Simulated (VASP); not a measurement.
The system is CsB5.

```
Cs B
1.0
     0.00000    3.53766    3.53766
     3.53766    0.00000    3.53766
     3.53766    3.53766    0.00000
Cs B
1 5
Direct
  0.00000 0.00000 0.00000
  0.25000 0.25000 0.25000
  0.12500 0.62500 0.62500
  0.62500 0.62500 0.62500
  0.62500 0.12500 0.62500
  0.62500 0.62500 0.12500
```

The cell was built by a generator and needn't be a form met in nature.

The cell isn't the ideal one: species swapped into the HoCu5 type (F-43m, No. 216).

- Program: VASP 6.6.1
- Task: relaxation of cell and atoms
- Functional: PBE
- Potentials or basis: VASP PAW PBE potentials, release 64 (Cs_sv, B)
- Cutoff: 600 eV
- k mesh: 4 × 4 × 4
- Occupations: gaussian, width 0.1 eV
- Spin: no spin polarisation

At the start: pressure -7.6 GPa; volume 14.76 Å³/atom.

Where does the relaxation end?

Over 29 steps the energy falls by 450.7 meV/atom and the volume is 16.03 Å³/atom (+8.6 %); space group F-43m (No. 216, to 0.05 Å).

Step by step:
| step | energy change (eV) | largest force (eV/Å) | pressure (GPa) | volume (Å³) |
| --- | --- | --- | --- | --- |
| 1 | 0.0000 | 0.0774 | -7.65 | 88.55 |
| 2 | -0.3106 | 0.0629 | -3.26 | 79.82 |
| 3 | -0.3551 | 0.0626 | -0.34 | 76.02 |
| 4 | -0.3556 | 0.0637 | 0.05 | 75.58 |
| 5 | -0.3566 | 0.0920 | 0.05 | 75.59 |
| 6 | -0.3622 | 0.1825 | 0.04 | 75.60 |
| 7 | -0.3849 | 0.3710 | 0.05 | 75.62 |
| 8 | -0.4731 | 0.6954 | 0.37 | 75.66 |
| 9 | -0.8247 | 1.5839 | 1.42 | 75.73 |
| 10 | -2.0127 | 1.3509 | 5.91 | 75.89 |
| 11 | 7.1753 | 25.9978 | 67.34 | 76.19 |
| 12 | -2.0960 | 1.1081 | 6.77 | 75.90 |
| 13 | -2.1712 | 0.8485 | 12.42 | 75.97 |
| 14 | -2.2101 | 0.1509 | 9.62 | 75.94 |
| 15 | -2.2118 | 0.0753 | 10.25 | 75.95 |
| 16 | -2.2318 | 0.0277 | 9.83 | 76.27 |
| 17 | -2.2871 | 0.1116 | 8.58 | 77.23 |
| 18 | -2.3766 | 0.3762 | 6.26 | 79.19 |
| 19 | -2.4776 | 0.8503 | 2.30 | 83.19 |
| 20 | -2.4216 | 1.5717 | -3.30 | 91.61 |
| 21 | -2.4931 | 1.1329 | 0.05 | 86.02 |
| 22 | -2.5485 | 0.9764 | 0.03 | 87.17 |
| 23 | -2.6637 | 0.4255 | 0.40 | 90.69 |
| 24 | -2.6275 | 1.1896 | 2.44 | 98.00 |
| 25 | -2.6967 | 0.0943 | 1.02 | 93.38 |
| 26 | -2.6971 | 0.1641 | 1.11 | 93.73 |
| 27 | -2.7029 | 0.0539 | 0.48 | 95.03 |
| 28 | -2.7044 | 0.0420 | -0.05 | 96.21 |
| 29 | -2.7044 | 0.0381 | -0.02 | 96.16 |

Final structure:
```cif
data_structure
_symmetry_space_group_name_H-M 'P 1'
_symmetry_Int_Tables_number 1
_cell_length_a 5.1424
_cell_length_b 5.1424
_cell_length_c 5.1424
_cell_angle_alpha 60.000
_cell_angle_beta 60.000
_cell_angle_gamma 60.000
_cell_volume 96.16
loop_
_atom_site_label
_atom_site_type_symbol
_atom_site_fract_x
_atom_site_fract_y
_atom_site_fract_z
_atom_site_occupancy
Cs1 Cs 0.00000 0.00000 0.00000 1
B1 B 0.25000 0.25000 0.25000 1
B2 B 0.24681 0.58439 0.58439 1
B3 B 0.58439 0.58439 0.58439 1
B4 B 0.58439 0.24681 0.58439 1
B5 B 0.58439 0.58439 0.24681 1
```

Caveat: the k mesh is coarse (spacing up to 0.38 Å⁻¹), so the values aren't converged.

Run time: the PBE cell relaxation behind this (6 atoms in its input) took 7.3 min on one MPI rank of Intel Xeon Platinum 8375C (Ice Lake). The command was `mpirun -np 1 vasp_std > vasp.out`. The host was shared with other jobs, which can slow a run.
